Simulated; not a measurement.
# ThB4Mo: reading a single point

```yaml
crystal:
  lattice:
    - [3.89590, 5.03189, 0.09379]
    - [3.88795, -5.02573, 0.01296]
    - [-0.05381, -0.03156, -3.86925]
  atoms:
    - { symbol: B, position: [0.37516, 0.37504, 0.42563] }
    - { symbol: B, position: [0.63842, 0.62529, 0.48438] }
    - { symbol: Mo, position: [0.17490, 0.16181, 0.03425] }
    - { symbol: B, position: [0.83031, 0.81768, 0.98924] }
    - { symbol: B, position: [0.07175, 0.89193, 0.49105] }
    - { symbol: Mo, position: [0.90838, 0.09661, 0.50922] }
    - { symbol: B, position: [0.37489, 0.06591, 0.46005] }
    - { symbol: B, position: [0.60552, 0.92380, 0.51672] }
    - { symbol: B, position: [0.08073, 0.40904, 0.49046] }
    - { symbol: B, position: [0.93035, 0.60884, 0.53127] }
    - { symbol: Th, position: [0.30829, 0.69566, 0.01125] }
    - { symbol: Th, position: [0.69684, 0.29371, 0.02627] }
```

Level: r2SCAN, no spin polarisation; 500 eV; 3×3×5 Γ-centred mesh; cold occupations (width 0.28 eV); the program, fixed geometry.

Is there a gap?

It is a metal, with about 4.4 states/eV a cell as the mean within 0.25 eV of the Fermi level, mostly Mo d (33 %), B p (27 %) and Th d (19 %).

What does the stress say?

The pressure is -0.7 GPa (compression positive), so with the atoms held at these fractions the cell would first shrink; the forces are large, so a full relaxation may end otherwise. The principal stresses -2.1, -1.7, 1.8 GPa differ, so its shape would change too.

Is it stable against the elements?

0.35 eV an atom against the elements' usual phases (free molecules for gases, crystals otherwise, with no correction for O₂ or N₂), so at this geometry it isn't bound against them. Relaxing would lower it.

Which atom feels the largest force, and which way?

The largest is on B5: 5.20 eV/Å, components (0.74, 5.15, 0.19). It makes 75° with the line to a nearest neighbour, B10 at 1.81 Å.

How is the charge shared?

Bader charges in e: Th +1.75 to +1.91, B -0.72 to -0.29, Mo -0.16 to +0.51. In the mean Th gives up most and B takes most.

Origin: a cell with a point defect, so it need not be a known compound. Caveats: the k mesh is coarse if the cell is a metal; atoms or cell far from equilibrium; wide smearing.

Timing: the run behind this (12 atoms in its input) needed 1.8 min on 2 threads (processor not recorded). The program was a development build.
